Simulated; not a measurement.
Cu Kα1 powder pattern (kinematic, no thermal factors).
| 2θ (°) | relative intensity | assignment |
| --- | --- | --- |
| 36.35 | 50 | 1 1 1 |
| 42.22 | 21 | 2 0 0 |
| 61.23 | 100 | 2 2 0 |
| 73.34 | 13 | 3 1 1 |
| 77.18 | 4 | 2 2 2 |

The pattern is computed from a structure relaxed with the program, DFT PBE, scalar-relativistic, plane waves, PAW. No spin polarisation. Its elements are B.

Problem. Give the structure.

Solution. B.
Space group Fm-3m (No. 225). a = 4.278 Å, b = 4.278 Å, c = 4.278 Å, α = 90.00°, β = 90.00°, γ = 90.00°
| atom | site | symmetry | x | y | z |
| --- | --- | --- | --- | --- | --- |
| B | 8c | -43m | 0.2500 | 0.7500 | 0.7500 |
| B | 4b | m-3m | 0.5000 | 0.0000 | 0.0000 |

A pattern alone doesn't exclude other cells with like lines; this is the one computed.

Another cell of B relaxed alike, in P6_3/mmc, lies 0.34 eV/atom lower, so this cell isn't the stable form at this level.

The cell was found from a structure generator's guess, not taken from experiment.

Wall time of the runs, where recorded: PBE cell relaxation (2 runs, 3 to 6 atoms), 12 to 29 s each; PBE single point (3 atoms), 28 s. They ran on one thread of Arm Neoverse V1 or Arm Neoverse V2. Each time covers all that its run computed. The hosts were shared, and the program was a development build.
